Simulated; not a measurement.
# A plane-wave run on ZrP

The input, for the program (plane waves, PAW):

```yaml
crystal:
  lattice:
    - [1.817037, 3.1472, 0.0]
    - [-1.817037, 3.1472, 0.0]
    - [0.0, 0.0, 12.292226]
  atoms:
    - { symbol: Zr, position: [0.33333, 0.33334, 0.117] }
    - { symbol: Zr, position: [0.66666, 0.66667, 0.617] }
    - { symbol: Zr, position: [0.33333, 0.33334, 0.383] }
    - { symbol: Zr, position: [0.66667, 0.66667, 0.883] }
    - { symbol: P, position: [0.0, 0.0, 0.0] }
    - { symbol: P, position: [0.0, 0.0, 0.5] }
    - { symbol: P, position: [0.66667, 0.66666, 0.25] }
    - { symbol: P, position: [0.33334, 0.33333, 0.75] }
  symmetry: { tolerance: 0.0003 }
kpoints:
  mp_grid: { grid: [11, 11, 3], shift: [0, 0, 0] }
  band_path:
    path:
      - [0.0, 0.0, 0.0]
      - [0.5, 0.0, 0.0]
      - [0.66666667, 0.33333333, 0.0]
      - [0.0, 0.0, 0.0]
      - [0.0, 0.0, 0.5]
      - [0.5, 0.0, 0.5]
      - [0.66666667, 0.33333333, 0.5]
      - [0.0, 0.0, 0.5]
      - [0.5, 0.0, 0.5]
      - [0.5, 0.0, 0.0]
      - [0.66666667, 0.33333333, 0.5]
    npoints: 6
magnetization:
  spin_polarized: false
scf:
  occupations: { method: fermi_dirac }
  lower_state_search: "off"
  max_iter: 200
hamiltonian:
  pseudopotentials: { kind: paw }
  xc: r2scan
basis:
  ecutwfc: 500
  fft_grid_basis: typed
output:
  forces: true
  stress: true
  eigenvalues: true
  bader: true
  populations: true
  elf: true
  write_potential: true
  volumetric_format: npy
  dos:
    e_range: [-12, 8]
    de: 0.05
    projected: { site_lists: { P: [P], Zr: [Zr] } }
checkpoint:
  read: saved_state
```

The run starts from an earlier solution of this cell. 

Excerpt of what it printed:

```
Warning: the atoms were moved onto the symmetric positions of the space group found under crystal.symmetry.tolerance 3.0e-4 (fractional; no operation is sought that the atoms, as they stand in a round, miss by more than twice it, and no atom is moved by as much as it), and the run uses the moved positions.
Pseudopotentials: kind: paw
Pseudopotential: Zr, paw, valence charge 12, recommended cutoff 500 eV (meta_gga), Zr.paw
Pseudopotential: P, paw, valence charge 5, recommended cutoff 500 eV (meta_gga), P.paw
Functional definition: r2SCAN
  exchange = r2scan_x(k0 = k0, k1 = k1, a1 = a1)
  correlation = r2scan_c
Crystal: 8 atoms, lattice volume = 140.588 Å³
Basis set: ecut = 500 eV, 3609 PW (Γ), exchange–correlation on 108×108×360 points (64 copies of the dense FFT grid, shifted against one another)
Bands: 42, of which v1, the nominal top of the filled ones, is band 34 counted from 1 (33 counted from 0)
Symmetry: 24 space group operations
Space group: P63/mmc (ITA 194), of the structure as read, at distance tolerance 1.6e-3 Å
k-points: 32 of 363
Initial density: read from a saved state, or passed on in memory by an earlier SCF of this step, an earlier step, the calling program or the single point that the run made first
Functional: x = r2scan, c = r2scan; τ floored in thin density (d = 2e-4 eV/Å³)
SCF iter   1: F=-19829.0262 eV  Δρ=9.10e-4  dr2=1.00e-3  dr2_τ=1.83e-3
SCF iter   2: F=-19829.0266 eV  Δρ=4.95e-4  dr2=2.67e-4  dr2_τ=2.06e-4
SCF iter   3: F=-19829.0267 eV  Δρ=9.69e-5  dr2=1.52e-5  dr2_τ=4.93e-7
SCF iter   4: F=-19829.0267 eV  Δρ=2.38e-5  dr2=1.25e-6  dr2_τ=1.65e-7
SCF iter   5: F=-19829.0267 eV  Δρ=6.54e-6  dr2=1.28e-7  dr2_τ=5.24e-9
SCF iter   6: F=-19829.0267 eV  Δρ=1.73e-6  dr2=7.72e-9  dr2_τ=5.45e-10
Free energy (F): -19829.0267 eV
Harris-Foulkes:  -19829.0267 eV  (|F-HF|=5.71e-10)
Internal energy: -19828.9592 eV  (E = F + TS)
E sigma→0 (E₀):  -19828.9929 eV
Entropy (-TS):   -0.0675 eV (-8.434 meV/atom)
Fermi energy:    14.0717 eV
--- Forces (eV/Å), atoms counted from 1 ---
  atom   1  Zr     0.0000     0.0000    -0.2297
  atom   2  Zr     0.0000     0.0000    -0.2297
  atom   3  Zr     0.0000     0.0000     0.2297
  atom   4  Zr     0.0000     0.0000     0.2297
  atom   5  P      0.0000     0.0000     0.0000
  atom   6  P      0.0000     0.0000     0.0000
  atom   7  P      0.0000     0.0000     0.0000
  atom   8  P      0.0000     0.0000     0.0000
--- Stress (GPa, compression-positive) ---
        9.6819       0.0000       0.0000
        0.0000       9.6819       0.0000
        0.0000       0.0000      11.2051
  P = ⅓ Tr σ = 10.1896 GPa (101.896 kbar)
--- Bader charges: 8 sites ---
  site symbol  charge [e]  shift [e]
     0     Zr      1.6916     0.0015
     1     Zr      1.6916     0.0015
     2     Zr      1.6916     0.0015
     3     Zr      1.6916     0.0015
     4      P     -1.8033     0.0020
     5      P     -1.8033     0.0020
     6      P     -1.5800     0.0009
     7      P     -1.5799     0.0009
```

Absolute energies hang on the potentials; compare differences alone.

Origin: a known structure type with other elements, at an estimated volume, so it need not be a known compound.

Run time: the run behind this (8 atoms in its input) took 2.1 min of wall time on one thread (processor not recorded). The program was a development build.
